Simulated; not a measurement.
Structure: an ordered 4-atom cell of Cd2TeSe on the zincblende lattice (R3m), at its r2SCAN minimum. The symmetry is R3m (No. 160, trigonal); a = 4.491 Å, c = 21.990 Å in the conventional setting, 32.00 Å³ an atom. Se is surrounded by 4 Cd at 2.65–2.71 Å; Te is surrounded by 4 Cd at 2.80–2.84 Å; Cd is surrounded by 3 Se at 2.71 Å and 1 Te at 2.84 Å; Cd is surrounded by 1 Se at 2.65 Å and 3 Te at 2.80 Å.

```cif
data_structure
_symmetry_space_group_name_H-M 'R3m:H'
_symmetry_Int_Tables_number 160
_cell_length_a 4.4906
_cell_length_b 4.4906
_cell_length_c 21.9902
_cell_angle_alpha 90.000
_cell_angle_beta 90.000
_cell_angle_gamma 120.000
_cell_volume 384.04
loop_
_atom_site_label
_atom_site_type_symbol
_atom_site_symmetry_multiplicity
_atom_site_Wyckoff_symbol
_atom_site_fract_x
_atom_site_fract_y
_atom_site_fract_z
_atom_site_occupancy
Se1 Se 3 a 0.00000 0.00000 0.00093 1
Te1 Te 3 a 0.33333 0.66667 0.16560 1
Cd1 Cd 3 a 0.33333 0.66667 0.03654 1
Cd2 Cd 3 a 0.66667 0.33333 0.21360 1
```

The questions ask for values computed with a PAW code on this geometry. Note: simulated data, non-magnetic, for a generated structure that need not be the stable one.

Given (6×6×6 mesh): The PBE gap is direct at Γ: 0.20 eV.

(1) What does PBE+SOC give for the gap (6×6×6 mesh)?

(2) Estimate the gap with HSE06 on 4×4×4.

(3) Order these levels by the gap that they give, smallest first.
A. HSE06
B. r2SCAN
C. PBE0
D. PBE

(4) What do these levels agree on?

## Answers

(1) PBE+SOC gives a direct gap of 0.03 eV at Γ. (With 0.02 eV of smearing so small a gap leaves both edges partly filled, and it could close between the points sampled.) The gap differs by -0.18 eV from PBE's.

(2) HSE06 gives a direct gap of 1.04 eV at Γ. The gap differs by +0.83 eV from PBE's.

(3) D (0.20 eV), B (0.64 eV), A (1.04 eV), C (1.65 eV).

(4) r2SCAN covers 53 % of the step from PBE to HSE06, while HSE06 needs about 10 times r2SCAN's rough cost (on a coarser mesh). Spin-orbit coupling moves PBE's least or direct gap by up to 0.177 eV, so it has to be included where a tenth of an eV counts. Among these functionals the gap stays direct.

Only the levels marked +SOC include spin-orbit coupling.

Small gaps with spin-orbit coupling can be splittings of inverted bands, not the fundamental gap; semilocal functionals often invert bands that the real crystal keeps in order.

Gaps under 0.1 eV (PBE+SOC) can't be told from a closed one: the bands may be in normal order or already inverted, which a gap's size doesn't show.

Run times: 7 timed runs behind this (inputs of 4 atoms) took 20 s to 4.6 min of wall time each (median 66 s), on 2 threads of Arm Neoverse V1. Of these: PBE band structure, 20 s; r2SCAN single point, 23 s; PBE relaxation, 53 s; r2SCAN relaxation, 66 s; HSE06 single point, 3.9 min; PBE0 single point, 4.6 min. Launch command: `dft run input.yaml --threads 2 --pin off --max-ram 2211MiB --backend cpu --events-out ev --progress --plain --runs-dir out`. The times give a sense of scale, and aren't a controlled comparison. The hosts were shared, and the program was a development build.
